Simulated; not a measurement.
All numbers below come from an electronic-structure code, DFT PBE, scalar-relativistic, plane waves, PAW. Cutoff 420 eV, Γ-centred meshes of about 0.25 Å⁻¹ or finer for metals and 0.3 Å⁻¹ for insulators (2π included), Gaussian smearing. Collinear spin where magnetic atoms keep a moment.

These are static total energies at zero pressure.

Two relaxed structures of V2S5:

A. (opposed moments up to 0.4 μB)

```xyz
14
Lattice="6.3717 0.0000 0.0000 -3.1858 5.5180 0.0000 0.0000 0.0000 11.4553" Properties=species:S:1:pos:R:3 pbc="T T T"
V     3.1858    0.0000    0.0000
V    -1.5929    2.7590    0.0000
V     1.5929    2.7590    0.0000
V     0.0000    0.0000    0.0000
S     0.0000    0.0000    4.7736
S     0.0000    0.0000    6.6817
S     1.5921    4.5979    1.4669
S    -1.5921    4.5979    1.4669
S     1.5937    0.9201    9.9883
S     3.1858    3.6778    9.9883
S     3.1858    1.8393    1.4682
S     4.7780    0.9201    9.9883
S     0.0000    3.6787    9.9870
S     0.0000    1.8402    1.4669
```

B. (no moments)

```xyz
14
Lattice="4.3271 0.0000 0.0000 0.0000 13.9344 0.0000 0.0000 0.0000 6.7046" Properties=species:S:1:pos:R:3 pbc="T T T"
V     2.1635    4.9089    6.0601
V     2.1635    9.0255    6.0601
V     0.0000    2.0583    0.6444
V     0.0000   11.8761    0.6444
S     2.1635    5.0650    4.0535
S     2.1635    8.8694    4.0535
S     2.1635    6.9672    0.2455
S     0.0000    4.4273    0.1279
S     0.0000    9.5071    0.1279
S     0.0000    1.9022    2.6511
S     0.0000   12.0322    2.6511
S     0.0000    0.0000    6.4590
S     2.1635    2.5399    6.5766
S     2.1635   11.3945    6.5766
```

**Question.** Which is lower in energy, and by how much?

**Answer.** A is lower, by 136 meV/atom. A has space group P-3m1 (No. 164), 28.8 Å³/atom and no gap on its mesh; B has space group Pmmn (No. 59), 28.9 Å³/atom and a gap of 0.62 eV. Counting S atoms around V (those within 1.25 times the shortest such distance or 1.15 times the sum of covalent radii; a plus sign parts nearer from farther groups), A has V 6 and B has V 1+4. A holds S–S pairs (shortest 1.91 Å); in B the shortest S–S distance is 2.88 Å. Their magnetic states differ too, which can make part of the margin. Both come from trial cells of a structure search.

No dispersion correction is applied, so the spacing and binding between layers, chains or molecules are poorly described (P-3m1, Pmmn), and this can change margins and order among such cells. Kohn–Sham gaps at this level usually fall short of measured ones. No Hubbard U is applied to the 3d shell of V. Trial moments fell under 0.15 μB along the way in Pmmn; another start might hold them. Cells relaxed within their symmetry can be saddle points.

Time and hardware: 3 of the runs behind this (PBE cell relaxation; inputs of 14 atoms) took 4.1 to 22 min of wall time each, on one thread of Intel Xeon Platinum 8259CL (Skylake/Cascade Lake). Launch command: `dft run input.yaml --threads 1 --pin off --max-ram 2560MiB --backend cpu --events-out ev --progress --plain --runs-dir out`. The hosts were shared, so the times are rough. The program was a development build.
